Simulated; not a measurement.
input.yaml

```yaml
crystal:
  lattice:
    - [0.0, 1.6870298441, 1.6870298441]
    - [1.6870298441, 0.0, 1.6870298441]
    - [1.6870298441, 1.6870298441, 0.0]
  atoms:
    - { symbol: Mn, position: [0.0, 0.0, 0.0] }
hamiltonian:
  xc: revpbe
  pseudopotentials:
    kind: paw
    paw:
      Mn: "pseudopotentials/Mn.paw"
basis:
  ecutwfc: 420
  fft_grid_basis: typed
kpoints:
  mp_grid: { grid: [17, 17, 17], shift: [0, 0, 0] }
magnetization:
  spin_polarized: false
scf:
  occupations: { method: fermi_dirac, width: 0.1 }
  lower_state_search: "off"
output:
  stress: true
```

Output

```
Engine: dft, aarch64-unknown-linux-gnu
Pseudopotentials: kind: paw
Pseudopotential: Mn, paw, valence charge 15, recommended cutoff 420 eV (normal) 
Functional definition: revPBE
  parameter kappa = 1.245
  parameter beta = 0.06672455060314922
  exchange = pbe_x(kappa = kappa, mu = beta*pi^2/3)
  correlation = pbe_c(beta = beta)
Crystal: 1 atoms, lattice volume = 9.603 Å³
Basis set: ecut = 420 eV, 169 PW (Γ)
Bands: 12, of which v1, the nominal top of the filled ones, is band 8 counted from 1 (7 counted from 0)
Symmetry: 48 space group operations
Space group: Fm-3m (ITA 225), of the structure as read, at distance tolerance 2.1e-5 Å
k-points: 165 of 4913
Non-local potential: Mn, projectors of the file, l = 0: 3, l = 1: 2, l = 2: 3, l = 3: 1
PAW form: soft (Blöchl's): semilocal exchange-correlation on the pseudo side does not see the compensation charge
PAW frozen core: Mn, regenerated for the run's functional, and the local potential with it (the file was generated under x = pbe(κ = 0.804, μ = 0.2195149727645171), c = pbe(β = 0.06672455060314922))
PAW one-centre angular grid: Mn, 590 points (default); XC on 64 Gauss nodes
Initial density: superposition of atomic densities (neutral atoms: chi_scale 0, normalization atom), corrected by the library's trained network
Initial wavefunctions: pseudopotential atomic-orbital guess
Functional: x = revpbe(κ = 1.245, μ = 0.2195149727645171), c = pbe(β = 0.06672455060314922)
SCF iter   1: F=—  HF=-3901.891528 eV  |F-HF|=—  |Δ(HF+E_count)|=         —  Δρ=1.42e-2  dr2=7.44e-3  ethr=1.77e-3  ⟨swp⟩=4.2  Hψ=9573  notcnv=0
SCF iter   2: F=—  HF=-3901.891374 eV  |F-HF|=—  |Δ(HF+E_count)|=   1.53e-4  Δρ=7.08e-3  dr2=1.61e-3  ethr=4.96e-5  ⟨swp⟩=2.7  Hψ=4617  notcnv=0
SCF iter   3: F=—  HF=-3901.891061 eV  |F-HF|=—  |Δ(HF+E_count)|=   3.13e-4  Δρ=3.99e-3  dr2=5.19e-4  ethr=1.07e-5  ⟨swp⟩=2.3  Hψ=3377  notcnv=0
SCF iter   4: F=—  HF=-3901.891072 eV  |F-HF|=—  |Δ(HF+E_count)|=   1.15e-5  Δρ=1.53e-3  dr2=7.80e-5  ethr=3.46e-6  ⟨swp⟩=1.0  Hψ=1980  notcnv=0
SCF iter   5: F=—  HF=-3901.891074 eV  |F-HF|=—  |Δ(HF+E_count)|=   1.67e-6  Δρ=2.83e-4  dr2=2.54e-6  ethr=5.20e-7  ⟨swp⟩=1.4  Hψ=2204  notcnv=0
SCF iter   6: F=-3901.891074 eV  HF=-3901.891074 eV  |F-HF|=1.01e-9  |Δ(HF+E_count)|=   9.51e-8  Δρ=2.46e-5  dr2=1.42e-8  ethr=6.67e-10  ⟨swp⟩=3.8  Hψ=8086  notcnv=0
SCF 1 converged in 6 iterations: F = -3901.891074 eV  dr2 = 1.42e-8
SCF converged after 6 iterations
Free energy (F): -3901.891074 eV
Harris-Foulkes:  -3901.891074 eV  (|F-HF|=1.01e-9)
Internal energy: -3901.847786 eV  (E = F + TS)
E sigma→0 (E₀):  -3901.869430 eV
Entropy (-TS):   -0.043288 eV (-43.288 meV/atom)
Fermi energy:    23.259530 eV
--- Per-component energies (eV) ---
  E_band       = -116.492110
  E_kinetic    = 312.338168
  E_local      = -1441.209959  (includes V_loc(G=0)·N_el)
  E_nonlocal   = 235.392220
  E_hartree    = 609.549597
  E_xc         = -117.366949
  E_vxc        = -150.427436  (∫ρ·V_xc dr)
  E_paw        = -1299.222401  (= ΣΔE_a)
  E_vpaw       = -291.688364  (= ΣTr[D̂ρ^β])
  E_aug_tail   = -0.000011  (compensation charges beyond the density's cutoff)
  E_ewald      = -2201.292919
  E_core_change = -0.035532  (= ΣΔE_core)
  E_smearing   = -0.043288  (= −TS)
  E_closure    = 0.000000  (closes the sum)
  Σ components = -3901.891074   (vs F -3901.891074, Δ=0.00e0)
--- Stress (GPa, compression-positive) ---
       45.403026      -0.000000      -0.000000
       -0.000000      45.403026      -0.000000
        0.000000      -0.000000      45.403026
  P = ⅓ Tr σ = 45.4030 GPa (454.030 kbar)
```

Command:

```sh
dft run input.yaml --threads 2 --pin off --max-ram 5120MiB --backend cpu --events-out ev --progress --plain --runs-dir out
```

On 2 threads of Arm Neoverse V2 (shared host) this took about 0.71 s of wall time and 1.2 s of CPU time.
